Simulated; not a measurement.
CdBr2 built on the CdCl2 prototype was relaxed with 3 functionals in a PAW code, cell and atoms free, the symmetry of the start kept (meshes: PBE-D3(BJ) 8×8×8, r2SCAN+rVV10 6×6×6, PBE-D4 6×6×6). No spin polarisation and no zero-point or thermal motion.

The PBE-D4 result:
```xyz
3
Lattice="1.9999 1.1547 6.3003 -1.9999 1.1547 6.3003 0.0000 -2.3093 6.3003" Properties=species:S:1:pos:R:3 pbc="T T T"
Cd    0.0000    0.0000    0.0000
Br    0.0000    0.0000    4.7249
Br    0.0000    0.0000   14.1760
```

Space group R-3m (No. 166), trigonal; a = 4.000 Å, c = 18.901 Å in the conventional setting, 29.10 Å³ an atom. Cd has 6 Br at 2.80 Å; Br has 3 Cd at 2.80 Å.

Q: How does the cell change with r2SCAN+rVV10?

A: a = 3.982 Å, c = 18.851 Å; the volume differs by -1.2 % from PBE-D4's. Around Cd lie 6 Br at 2.78 Å; around Br lie 3 Cd at 2.78 Å.

Q: How does the cell change with PBE-D3(BJ)?

A: a = 4.000 Å, c = 18.901 Å; the volume differs by 0.0 % from PBE-D4's. Around Cd lie 6 Br at 2.80 Å; around Br lie 3 Cd at 2.80 Å.

Timing: 4 timed runs behind this (inputs of 3 atoms) needed 6.3 to 96 s of wall time each, on 2 threads of Intel Xeon at 2.5 GHz (Skylake/Cascade Lake). For example: PBE-D4 relaxation, 6.3 s; r2SCAN+rVV10 relaxation, 96 s. This isn't a like-for-like benchmark. The hosts were shared, and the program was a development build.
